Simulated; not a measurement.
Method: DFT PBE, scalar-relativistic, plane waves, PAW. All cells share a 420 eV cutoff and Γ-centred k meshes spaced about 0.3 Å⁻¹ or finer (0.25 for metals, 2π included). No spin polarisation.

All energies are static (0 K, no zero-point motion).

Compare these two cells of Ag2WS4, each relaxed at this level.

A.

```yaml
crystal:
  lattice:
    - [-2.96711, 2.96711, 5.29644]
    - [2.96711, -2.96711, 5.29644]
    - [2.96711, 2.96711, -5.29644]
  atoms:
    - { symbol: Ag, position: [0.25000, 0.75000, 0.50000] }
    - { symbol: Ag, position: [0.75000, 0.25000, 0.50000] }
    - { symbol: W, position: [0.00000, 0.00000, 0.00000] }
    - { symbol: S, position: [0.33618, 0.89457, 0.00000] }
    - { symbol: S, position: [0.89457, 0.33618, 0.00000] }
    - { symbol: S, position: [0.10543, 0.10543, 0.44161] }
    - { symbol: S, position: [0.66382, 0.66382, 0.55839] }
```

B.

```yaml
crystal:
  lattice:
    - [7.17288, 0.00000, 0.00000]
    - [-3.58644, 6.21190, 0.00000]
    - [0.00000, 0.00000, 4.63578]
  atoms:
    - { symbol: Ag, position: [0.33333, 0.66667, 0.50000] }
    - { symbol: Ag, position: [0.66667, 0.33333, 0.50000] }
    - { symbol: W, position: [0.00000, 0.00000, 0.50000] }
    - { symbol: S, position: [0.31960, 0.00000, 0.50000] }
    - { symbol: S, position: [0.00000, 0.31960, 0.50000] }
    - { symbol: S, position: [0.68040, 0.68040, 0.50000] }
    - { symbol: S, position: [0.00000, 0.00000, 0.00000] }
```

Task: Which is lower in energy, and by how much?

Result: A is lower, by 208 meV/atom. A has space group I-42m (No. 121), 26.6 Å³/atom and a gap of 0.36 eV on its mesh; B has space group P-62m (No. 189), 29.5 Å³/atom and a gap of 0.74 eV. Counting S atoms around Ag and W (those within 1.25 times the shortest such distance or 1.15 times the sum of covalent radii, 1.27 where that leaves under three), A has Ag 4, W 4 and B has Ag 3, W 5. The denser one is the lower, and pressure would at first widen the difference. In A, around Ag lie 4 S at 2.55 Å; W is surrounded by 4 S at 2.22 Å; S has 1 W at 2.22 Å and 2 Ag at 2.55 Å. In B, Ag has 3 S at 2.44 Å; W is surrounded by 5 S at 2.29–2.32 Å; S on a site of symmetry m2m is surrounded by 1 W at 2.29 Å and 2 Ag at 2.44 Å; 1 more site not described. Both come from trial cells of a structure search.

Spin–orbit coupling, which can matter for W, is left out. Kohn–Sham gaps at this level usually fall short of measured ones. Small gaps are read on the mesh alone, and bands can cross between its points. With atoms moved at random, A came back. B had no clear such test and can be a saddle point.

Cost: of two of the runs behind this (PBE cell relaxation; inputs of 7 atoms), the shorter took 68 s of wall time and the longer 6.3 min, on one thread of Intel Xeon Platinum 8259CL (Skylake/Cascade Lake). Launch command: `dft run input.yaml --threads 1 --pin off --max-ram 2560MiB --backend cpu --events-out ev --progress --plain --runs-dir out`. The hosts were shared with other jobs. The program was a development build.
